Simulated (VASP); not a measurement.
Set up this calculation in VASP 6.6.1, as the native input.

- Task: single point
- Functional: PBE
- Potentials or basis: VASP PAW PBE potentials, release 64 (Tl_d, H)
- Cutoff: 520 eV
- k mesh: 8 × 8 × 8
- Occupations: fermi-dirac, width 0.02 eV
- Spin: no spin polarisation
- Dipole correction: no
- Further INCAR settings: ALGO = Fast; EDIFF = 1e-06; NBANDS = 14

The structure of TlH lies in POSCAR:

```
TlH
1.0
    0.0000000000      2.6409346836      2.6409346836
    2.6409346836      0.0000000000      2.6409346836
    2.6409346836      2.6409346836      0.0000000000
Tl H
1 1
Direct
    0.0000000000      0.0000000000      0.0000000000
    0.5000000000      0.5000000000      0.5000000000
```

The cell was built by a generator and needn't be a form met in nature.

The input as run:

INCAR

```
ALGO = Fast ; EDIFF = 1E-6
ENCUT = 520 ; GGA = PE
ISIF = 2 ; ISMEAR = -1
LASPH = True ; LCHARG = False
LREAL = False ; LWAVE = False
NBANDS = 14 ; NELM = 60
PREC = Accurate ; SIGMA = 0.02
```

KPOINTS

```
k-points
0
Gamma
  8 8 8
```

Potentials or basis: VASP PAW PBE potentials, release 64 (Tl_d, H).

Command:

```console
$ cat potpaw_PBE.64/Tl_d/POTCAR potpaw_PBE.64/H/POTCAR > POTCAR
$ mpirun -np 1 vasp_std > vasp.out
```

It gave:

- Pressure: 0.6 GPa
- Band gap on the k mesh: none (metal or under the smearing width)

Run time: 12 s on 1 thread of Intel(R) Xeon(R) Platinum 8375C CPU @ 2.90GHz (Ice Lake), on a shared host, peak memory 0.15 GiB.
